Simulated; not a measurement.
**4 guesses for GaW and where they end**

The calculation used DFT PBE, scalar-relativistic, plane waves, PAW. All cells share a 420 eV cutoff and Γ-centred k meshes spaced at most about 0.3 Å⁻¹ (about 0.25 or finer for metals, 2π included). No spin polarisation in the final relaxations.

Each guess was relaxed in cell and atoms at zero pressure, within the symmetry of its start. All energies are static (0 K, no zero-point motion). Coordination counts all near atoms (those within 1.25 times the shortest distance at each site; a plus sign parts nearer from farther groups).

```tsv
guess	made from	start group	V start (Å³/atom)	end group	V end (Å³/atom)	coordination at the end	gap on mesh (eV)	E over the lowest end (meV/atom)
1	SnSe type	Fm-3m	17.4	?	?	?	?	?
2	YbPb type	P4/mmm	18.9	P4/mmm (CuAu (L1_0))	15.6	Ga 12, W 12	0	227
3	GaCo type	Pm-3m	14.7	Pm-3m (caesium chloride)	15.3	Ga 8+6, W 8+6	0	311
4	NiAs type	P6_3/mmc	14.9	P6_3/mmc	15.7	Ga 12, W 12	0	0
```

Guess 1 as it starts:

```
CELL_PARAMETERS angstrom
0.00000 2.58982 2.58982
2.58982 0.00000 2.58982
2.58982 2.58982 0.00000
ATOMIC_POSITIONS crystal
Ga 0.00000 0.00000 0.00000
W 0.50000 0.50000 0.50000
```

Problem. Fill in the missing row: what does this guess relax into, and where does it rank?

Solution. It ends in the rock salt type, space group Fm-3m (No. 225), with a = 5.132 Å, 16.9 Å³/atom and no gap. It lies 0.77 eV/atom over the lowest end, above guess 3 and so the highest of the set. Counting all near atoms, this end has Ga 6, W 6 and the lowest (guess 4) has Ga 12, W 12.

Space group Fm-3m (No. 225). a = 5.132 Å, b = 5.132 Å, c = 5.132 Å, α = 90.00°, β = 90.00°, γ = 90.00°
```tsv
atom	site	symmetry	x	y	z
Ga	4a	m-3m	0.0000	0.0000	0.0000
W	4b	m-3m	0.5000	0.0000	0.0000
```

The zero of energy is the elements' standard structures at the same level; no fitted shifts are applied.

Problem. Is the lowest end bound against the elements?

Solution. No: its formation energy is +0.16 eV/atom. It can't be a ground state, since the elements alone are lower.

Spin–orbit coupling, which can matter for W, is left out. Cells relaxed within their symmetry can be saddle points. A lower structure may well exist outside this small set. Some types were kept out of the candidates beforehand, so the set may lack a known form.

Timing: 4 of the runs behind this (PBE cell relaxation; inputs of 2 to 4 atoms) took 7 to 34 s of wall time each, on one thread of AMD EPYC 9R45 (Zen 5). Launch command: `dft run input.yaml --threads 1 --pin off --max-ram 2560MiB --backend cpu --events-out ev --progress --plain --runs-dir out`. The hosts were shared, so the times are rough. The program was a development build.
